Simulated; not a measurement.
# PtS2: a single-point run

The task is a single-point run on PtS2. The structure is shown as the input types it. The cell is built on a prototype (3R-MoS2 type) and needn't be the phase found in nature.

Computed with an electronic-structure code (density functional or hybrid calculation with the settings of its input, plane waves, unless a step's input says otherwise).

### Step 1. The system as given

Symmetry: R3m, No. 160, trigonal system. Conventional cell: a = 3.478 Å, b = 3.478 Å, c = 15.288 Å, α = 90.00°, β = 90.00°, γ = 120.00°. Around Pt (site symmetry 3m) lie 6 S at 2.41 to 2.48 Å. S (site symmetry 3m) has 3 Pt at 2.48 Å in its first shell of neighbours. S (site symmetry 3m) has 3 Pt at 2.41 Å in its first shell of neighbours.

Structure file:

```cif
data_structure
_symmetry_space_group_name_H-M 'R3m:H'
_symmetry_Int_Tables_number 160
_cell_length_a 3.4783
_cell_length_b 3.4783
_cell_length_c 15.2876
_cell_angle_alpha 90.000
_cell_angle_beta 90.000
_cell_angle_gamma 120.000
_cell_volume 160.18
loop_
_atom_site_label
_atom_site_type_symbol
_atom_site_symmetry_multiplicity
_atom_site_Wyckoff_symbol
_atom_site_fract_x
_atom_site_fract_y
_atom_site_fract_z
_atom_site_occupancy
Pt1 Pt 3 a 0.66667 0.33333 0.33071 1
S1 S 3 a 0.33333 0.66667 0.09227 1
S2 S 3 a 0.00000 0.00000 0.24369 1
```

### Step 2. Running it

The input, input.yaml:

```yaml
crystal:
  lattice:
    - [1.7391392326, 1.0040925041, 5.0958703778]
    - [-1.7391392326, 1.0040925041, 5.0958703778]
    - [0.0, -2.0081850081, 5.0958703778]
  atoms:
    - { symbol: Pt, position: [-0.002625646, -0.002625646, -0.002625646] }
    - { symbol: S, position: [0.4255983386, 0.4255983386, 0.4255983386] }
    - { symbol: S, position: [0.243693974, 0.243693974, 0.243693974] }
kpoints:
  mp_grid: { grid: [6, 6, 6] }
hamiltonian:
  xc: r2scan
scf:
  occupations: { method: gaussian, width: 1.5 }
  n_extra_bands: 4
output:
  forces: true
  stress: true
  eigenvalues: true
```

Launch:

```
dft run input.yaml --threads 4 --pin off --max-ram 3686MiB --backend cpu --events-out ev --progress --plain --runs-dir out
```

What happens when this is run?

The run converged and reported no error. That alone doesn't make the input a sound one.

The suspect setting: scf.occupations.width is 1.5. Occupations are smeared over electronvolts, wider than many features of the bands.

To check: set scf.occupations.width to 0.001.

Time and hardware: of two timed runs behind this (inputs of 3 atoms), the shorter needed 4.4 s of wall time and the longer 4.6 s, on 4 threads of Arm Neoverse N1. The hosts were shared, so the times are rough. The program was a development build.
